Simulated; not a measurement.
CdO (zincblende), relaxed with r2SCAN, was run under altered settings. All numbers are computed, without spin polarisation but where a row says otherwise.

```
Cd O
1.0
     0.00000    2.53572    2.53572
     2.53572    0.00000    2.53572
     2.53572    2.53572    0.00000
Cd O
1 1
Direct
  0.00000 0.00000 0.00000
  0.25000 0.25000 0.25000
```

The base run's other keys:
```yaml
kpoints:
  mp_grid: { grid: [4, 4, 4] }
hamiltonian:
  xc: hse06
scf:
  occupations: { method: fermi_dirac, width: 0.02 }
  n_extra_bands: 4
```

It takes 22 iterations with 609 plane waves at 420 eV and 8 k points, and leaves a mean stress of +0.27 GPa. The gap over this mesh is 1.009 eV. It ran on 4 threads of Arm Neoverse V2, on a shared host.

Outcomes, with energy and stress as changes against the base:
```csv
setting,outcome,ΔF (meV/atom),Δ mean stress (GPa),gap on the mesh (eV),iterations,wall time
"PBE hybrid, exx coeff 0.15, omega 0.3 1/Å",converged,–,+1.5,0.334,14,2.6 s
"PBE hybrid, exx coeff 0.75, omega 0.3 1/Å",converged,–,-5.4,3.410,29,3.8 s
scf.exx.singularity: none,converged,-0.5,0.0,1.011,20,2.8 s
"PBE hybrid, exx coeff 0.3, omega 0.5 1/Å",converged,–,+0.2,0.621,18,2.8 s
basis.ecutrho_ratio: 12,converged,0.0,0.0,1.009,23,3.6 s
```
A dash marks a value that wasn't obtained or can't be compared. Stress is positive in compression. The base took 2.9 s.

- PBE hybrid, exx coeff 0.15, omega 0.3 1/Å. That is 15 % exact exchange, screened with ω = 0.3 1/Å, against HSE06's 25 % screened at 0.208 1/Å. The mean stress moves by +1.5 GPa and the gap on the mesh by -0.676 eV (to 0.334). Totals of different functionals aren't comparable.
- PBE hybrid, exx coeff 0.75, omega 0.3 1/Å. That is 75 % exact exchange, screened with ω = 0.3 1/Å, against HSE06's 25 % screened at 0.208 1/Å. The mean stress moves by -5.4 GPa and the gap on the mesh by +2.400 eV (to 3.410). Totals of different functionals aren't comparable.
- PBE hybrid, exx coeff 0.3, omega 0.5 1/Å. That is 30 % exact exchange, screened with ω = 0.5 1/Å, against HSE06's 25 % screened at 0.208 1/Å. The mean stress moves by +0.2 GPa and the gap on the mesh by -0.389 eV (to 0.621). Totals of different functionals aren't comparable.

Within 1 meV an atom, 0.1 GPa and 0.005 eV of the base stay: scf.exx.singularity: none; basis.ecutrho_ratio: 12.

Spin-orbit coupling is left out.

The program warns that its thresholds are loose for a hybrid's stress.

The meshes of the hybrids are coarse, so their gaps aren't converged to the digits shown.
